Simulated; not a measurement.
Computed with DFT PBE, scalar-relativistic, plane waves, PAW. Settings: cutoff 420 eV, Γ-centred meshes spaced at most about 0.3 Å⁻¹, and about 0.25 Å⁻¹ or finer for metals (2π included), Gaussian smearing. No spin polarisation.

Each guess is relaxed in cell and atoms at zero pressure, on a coarse mesh first where it starts far from rest and then on a converged one. The steps can't lower the symmetry of the start, but it can rise. Energies are static (0 K, no zero-point motion).

Two unrelaxed guesses for Al3As:

A.

```xyz
4
Lattice="-2.2145 2.2145 3.1481 2.2145 -2.2145 3.1481 2.2145 2.2145 -3.1481" Properties=species:S:1:pos:R:3 pbc="T T T"
Al    0.0000    2.2145    1.5740
Al    2.2145    0.0000    1.5740
Al    0.0000    0.0000    3.1481
As    0.0000    0.0000    0.0000
```

B.

```xyz
4
Lattice="0.0000 3.0790 3.0790 3.0790 0.0000 3.0790 3.0790 3.0790 0.0000" Properties=species:S:1:pos:R:3 pbc="T T T"
Al    1.5395    1.5395    1.5395
Al    4.6185    4.6185    4.6185
Al    3.0790    3.0790    3.0790
As    0.0000    0.0000    0.0000
```

Task: Do they relax into the same structure? If not, which is lower?

Result: No. A ends lower, by 69 meV/atom. A: I4/mmm at 15.4 Å³/atom → I4/mmm (TiAl3 (D0_22) type) at 17.4 Å³/atom; B: Fm-3m at 14.6 Å³/atom → Fm-3m (BiF3 (D0_3) type) at 17.8 Å³/atom. Counting Al atoms around As (those within 1.25 times the shortest such distance or 1.15 times the sum of covalent radii; a plus sign parts nearer from farther groups; the shortest distance is added where it is long for a bond), the end of A has As 12 from 2.9 Å and the end of B has As 8+6 from 2.8 Å. End of A. Conventional cell: a = 4.050 Å, c = 8.507 Å. Around Al on a site of symmetry 4/mmm lie 4 As at 2.86 Å and 8 Al at 2.94 Å; Al on a site of symmetry -4m2 has 8 Al at 2.86–2.94 Å and 4 As at 2.94 Å; around As lie 12 Al at 2.86–2.94 Å. End of B. Conventional cell: a = 6.580 Å. Around Al on a site of symmetry -43m lie 4 Al at 2.85 Å, 4 As at 2.85 Å and 6 Al at 3.29 Å; Al on a site of symmetry m-3m has 8 Al at 2.85 Å and 6 As at 3.29 Å; As has 8 Al at 2.85 Å and 6 Al at 3.29 Å.

Ends held by symmetry can be saddle points. Neither end is the lowest form computed: that has space group R-3c (No. 167) and lies 51 meV/atom below the better end. Even the lowest of the cells shown lies +0.11 eV/atom against the elements. Some types were kept out of the candidates beforehand, so the set may lack a known form.
